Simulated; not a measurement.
# GaPt₃ and its competing phases

Level of theory: DFT PBE, scalar-relativistic, plane waves, PAW. Settings: cutoff 420 eV, Γ-centred meshes spaced at most about 0.3 Å⁻¹, and about 0.25 Å⁻¹ or finer for metals (2π included), Gaussian smearing. No spin polarisation.

Energies over the elements count from the elements' standard structures at the same level, with no fitted energy shifts.

These are static total energies at zero pressure. The k mesh leaves some 4 meV/atom of noise in the energy of each metallic cell. Spin–orbit coupling, which can matter for Pt, is left out.

The competitors are the elements and 8 reference phases of this chemical system (from databases or known types: Ga2Pt, Ga3Pt2, Ga3Pt5, Ga5Pt, Ga7Pt3, GaPt, GaPt2, GaPt3), relaxed at the same level; other known phases may be missing.

The candidate was reached from: random cell.

```xyz
4
Lattice="3.9423 0.0000 0.0000 0.0000 3.9423 0.0000 0.0000 0.0000 3.9423" Properties=species:S:1:pos:R:3 pbc="T T T"
Ga    1.9711    1.9711    1.9711
Pt    1.9711    0.0000    0.0000
Pt    0.0000    1.9711    0.0000
Pt    0.0000    0.0000    1.9711
```

Q: Where does it stand against these competitors?

A: Not the lowest form: another structure of the same formula lies lower. Its formation energy is -0.427 eV/atom. The lowest competing phase at this composition is this:

| phase | space group | source | share of atoms | ΔE_f (eV/atom) |
| --- | --- | --- | --- | --- |
| GaPt3 | P4/mbm (No. 127) | COD | 1.0000 | -0.442 |

The candidate lies 15 meV/atom above this phase. The same end was reached from a Materials Project cell. Checks: imaginary modes on a 2×2×2 q mesh (to 35i cm⁻¹). So it is a saddle point, neither stable nor metastable. It has the Cu3Au (L1_2) type.
